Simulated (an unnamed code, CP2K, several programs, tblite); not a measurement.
Energy against volume for CsBr in the zincblende structure, at fixed shape and fractional coordinates, computed by several methods (PBE and r2SCAN, where shown, with plane waves in the unnamed code); the cell shown is that of r2SCAN. The symmetry is F-43m (No. 216, cubic); conventional cell a = 8.184 Å, 68.51 Å³ an atom. Cs has 4 Br at 3.54 Å; Br has 4 Cs at 3.54 Å. The structure was generated, not taken from experiment, and needn't be the ground state; spin polarisation is off. Energies count from each curve's lowest point; fits are third-order Birch-Murnaghan.

Space group F-43m (No. 216). a = 8.184 Å, b = 8.184 Å, c = 8.184 Å, α = 90.00°, β = 90.00°, γ = 90.00°
```csv
atom,site,symmetry,x,y,z
Cs,4a,-43m,0.0000,0.0000,0.0000
Br,4d,-43m,0.2500,0.2500,0.7500
```

**Question.** PBE/SZV (CP2K), on the shape of the cell shown, gives
```csv
V (Å³/atom),E (meV/atom)
60.286,82.15
64.396,33.80
68.507,8.68
72.617,0.00
76.727,3.02
```
What equilibrium volume and bulk modulus follow?

**Answer.** V₀ = 73.41 Å³ an atom and B₀ = 8 GPa.

light PBE (260 eV, its own mesh), on the shape of the cell shown:
```csv
V (Å³/atom),E (meV/atom)
63.026,18.79
65.766,16.39
68.507,5.37
71.247,0.00
73.987,13.86
76.727,20.00
```
The points scatter about a smooth fit, as a low cutoff and a light mesh can make them, so no fit is quoted.

GFN2-xTB (tblite), on the shape of the cell shown, as a cluster of 8 atoms at the zone centre:
```csv
V (Å³/atom),E (meV/atom)
60.286,70.76
64.396,56.56
68.507,23.32
72.617,11.19
76.727,0.00
```
The lowest point is an end point, so the minimum isn't bracketed.

**Question.** r2SCAN, on the shape of its own relaxed cell, gives

| V (Å³/atom) | E (meV/atom) |
| --- | --- |
| 64.396 | 5.07 |
| 66.451 | 0.87 |
| 68.507 | 0.00 |
| 70.562 | 1.92 |
| 72.617 | 6.18 |

What equilibrium volume and bulk modulus follow?

**Answer.** V₀ = 68.07 Å³ an atom and B₀ = 7 GPa.

**Question.** PBE, on the shape of its own relaxed cell, gives
```csv
V (Å³/atom),E (meV/atom)
64.599,6.16
66.661,1.48
68.722,0.00
70.784,1.20
72.846,4.66
```
What equilibrium volume and bulk modulus follow?

**Answer.** V₀ = 68.77 Å³ an atom and B₀ = 7 GPa.

Wall-clock times, where recorded: PBE single point in the unnamed code (11 runs, 2 atoms), 0.55 to 1.4 s each on 2 threads; r2SCAN single point in the unnamed code (5 runs, 2 atoms), 3.6 to 4.3 s each on 2 threads. They ran on Intel Xeon Platinum 8259CL (Skylake/Cascade Lake). Each time covers all that its run computed. The hosts were shared, and the unnamed code was a development build.
